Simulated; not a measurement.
System: FeF2, 6 atoms in the cell.

```
CELL_PARAMETERS angstrom
4.70000 0.00000 0.00000
0.00000 4.70000 0.00000
0.00000 0.00000 3.31000
ATOMIC_POSITIONS crystal
Fe 0.00000 0.00000 0.00000
Fe 0.50000 0.50000 0.50000
F 0.30000 0.30000 0.00000
F 0.70000 0.70000 0.00000
F 0.80000 0.20000 0.50000
F 0.20000 0.80000 0.50000
```

Method: PBE, plane waves, PAW datasets (generated soft set 1).

Cutoff 420 eV; k-mesh 4×4×6 Γ-centred; Fermi–Dirac smearing of 0.05 eV; starting moments Fe1 4, Fe2 -4 μB.

Q: How large is the gap on this mesh, is it direct, and where do the band edges lie (fractions of the reciprocal vectors of this cell)?

A: 0.39 eV, direct at (-0.500, -0.500, -0.500).

Q: List the levels near the gap for spin up at (0.000, 0.000, 0.000), (0.000, 0.250, 0.000), (0.250, 0.250, 0.000), (0.250, -0.500, 0.000), (0.250, -0.500, -0.500), (-0.500, -0.500, -0.500), in eV from the top of the valence band (v1 is the highest filled band, c1 the lowest empty one).

A: 
| k | v4 | v3 | v2 | v1 | c1 | c2 | c3 |
| --- | --- | --- | --- | --- | --- | --- | --- |
| (0.000, 0.000, 0.000) | -2.54 | -2.20 | -1.78 | -0.29 | 0.52 | 0.78 | 1.14 |
| (0.000, 0.250, 0.000) | -2.41 | -2.06 | -1.72 | -0.29 | 0.47 | 0.75 | 1.32 |
| (0.250, 0.250, 0.000) | -2.36 | -2.06 | -1.78 | -0.28 | 0.52 | 0.75 | 1.20 |
| (0.250, -0.500, 0.000) | -2.50 | -2.04 | -1.72 | -0.24 | 0.47 | 0.72 | 1.05 |
| (0.250, -0.500, -0.500) | -2.28 | -2.24 | -1.79 | 0.00 | 0.41 | 0.53 | 1.49 |
| (-0.500, -0.500, -0.500) | -2.24 | -2.22 | -1.81 | 0.00 | 0.39 | 0.51 | 1.39 |

Q: List the levels near the gap for spin down at (0.000, 0.000, 0.000), (0.000, 0.250, 0.000), (0.250, 0.250, 0.000), (0.250, -0.500, 0.000), (0.250, -0.500, -0.500), (-0.500, -0.500, -0.500), in eV from the top of the valence band (v1 is the highest filled band, c1 the lowest empty one).

A: 
```
                       k     v4     v3     v2     v1    c1    c2    c3
   (0.000, 0.000, 0.000)  -2.54  -2.20  -1.78  -0.29  0.52  0.78  1.14
   (0.000, 0.250, 0.000)  -2.41  -2.06  -1.72  -0.29  0.47  0.75  1.32
   (0.250, 0.250, 0.000)  -2.60  -2.04  -1.66  -0.24  0.42  0.73  1.15
  (0.250, -0.500, 0.000)  -2.50  -2.04  -1.72  -0.24  0.47  0.72  1.05
 (0.250, -0.500, -0.500)  -2.28  -2.24  -1.79   0.00  0.41  0.53  1.49
(-0.500, -0.500, -0.500)  -2.24  -2.22  -1.81   0.00  0.39  0.51  1.39
```

A gap read on the mesh is an upper bound of this method's gap, since the mesh can miss a band edge. The k-mesh is modest, so these values aren't fully converged in k. One magnetic order was tried; another may lie lower. Semilocal functionals give gaps that mostly lie well below measured ones.
